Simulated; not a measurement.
**GdRh (CsCl type): zero-pressure volume and bulk modulus with BLYP**

An exercise on one series of results from a longer session: the logs are not shown, and one member is left open.

Method: DFT BLYP with U = 6 eV on Gd 4f, scalar-relativistic, plane waves, PAW.

1 further run of the same task is left out (set aside as unsound or not needed).

**The system as given**

The structure is cubic, space group Pm-3m (No. 221). Conventional cell: a = 3.435 Å, b = 3.435 Å, c = 3.435 Å, α = 90.00°, β = 90.00°, γ = 90.00°. Gd (site symmetry m-3m) has 8 Rh at 2.97 Å as nearest neighbours. Rh (site symmetry m-3m) is surrounded by 8 Gd at 2.97 Å.

Structure file:

```cif
data_structure
_symmetry_space_group_name_H-M 'Pm-3m'
_symmetry_Int_Tables_number 221
_cell_length_a 3.4350
_cell_length_b 3.4350
_cell_length_c 3.4350
_cell_angle_alpha 90.000
_cell_angle_beta 90.000
_cell_angle_gamma 90.000
_cell_volume 40.53
loop_
_atom_site_label
_atom_site_type_symbol
_atom_site_symmetry_multiplicity
_atom_site_Wyckoff_symbol
_atom_site_fract_x
_atom_site_fract_y
_atom_site_fract_z
_atom_site_occupancy
Gd1 Gd 1 a 0.00000 0.00000 0.00000 1
Rh1 Rh 1 b 0.50000 0.50000 0.50000 1
```

An earlier run on this cell at PBE+U (U_eff = 6 eV on Gd 4f) gave 3.79 GPa at 20.265 Å³/atom (8×8×8 mesh), a metal on this mesh, moments in the atoms' spheres Gd 7.09 μB. The cell is compressed at this level.

Set-up of the first run:

Input file input.yaml:

```yaml
crystal:
  lattice:
    - [3.4350017551, 0.0, 0.0]
    - [0.0, 3.4350017551, 0.0]
    - [0.0, 0.0, 3.4350017551]
  atoms:
    - { symbol: Gd, position: [0.0, 0.0, 0.0], spin: 7.8 }
    - { symbol: Rh, position: [0.5, 0.5, 0.5] }
basis:
  ecutwfc: 420
  ecutrho_ratio: 4
kpoints:
  mp_grid: { grid: [8, 8, 8] }
hamiltonian:
  xc: blyp
  hubbard: { sites: [{ species: Gd, l: f, u_eff: 6.0 }] }
scf:
  occupations: { method: gaussian, width: 0.05 }
  lower_state_search: "off"
output:
  forces: true
  stress: true
  eigenvalues: true
  populations: true
  hubbard: { sites: [{ species: Gd, l: f }] }
magnetization:
  spin_polarized: true
checkpoint:
  read: start.run
  write: ck
  compress: false
  write_wavefunctions: false
  write_every: 100000
```

start.run holds the state of a PBE+U run on this cell.

On the command line:

```sh
$ dft run input.yaml --threads 4 --pin off --max-ram 6144MiB --backend cpu --events-out ev --progress --plain --runs-dir out
```

Among the steps run: At the given cell; Stepping to 21.516 Å³/atom; Stepping to 22.003 Å³/atom; Volume × 0.98 of the new zero; Volume × 1.02 of the new zero; Volume × 0.96 of the new zero; Volume × 1.04 of the new zero.

One table of the session follows, with a row left open; its other results are not shown here.

It belongs to the step «Energy and pressure against volume». 

```
volume (Å³/atom)  energy (meV/atom)  pressure (GPa)
          21.123              10.97            4.18
          21.563                  ?               ?
          22.003               0.00           -0.04
          22.443               2.65           -1.83
          22.883               9.97           -3.44
```

Estimate the missing values for volume (Å³/atom) = 21.563.

Worked estimate for «energy (meV/atom)». A straight line through the neighbours (21.123, 10.97) and (22.003, 0.00) gives 10.97 + (0.00 − 10.97) × (21.563 − 21.123) / (22.003 − 21.123) = 5.49; a parabola fitted to 3 rows on both sides gives 2.77.

The run gave: energy (meV/atom): 2.58; pressure (GPa): 1.96. In «energy (meV/atom)» the line misses by +2.91 and the parabola by +0.19.

To keep in mind: Warnings in the runs' records: filled band counts differ across k points.

Wall times with 2 atoms in the input, where recorded: PBE+U single point, 2.1 s; BLYP+U single point (7 runs), 2.6 to 3.2 s each. They ran on 4 threads of Arm Neoverse V1. The times give a sense of scale, and aren't a controlled comparison. The hosts were shared, so the times are rough. The program was a development build.
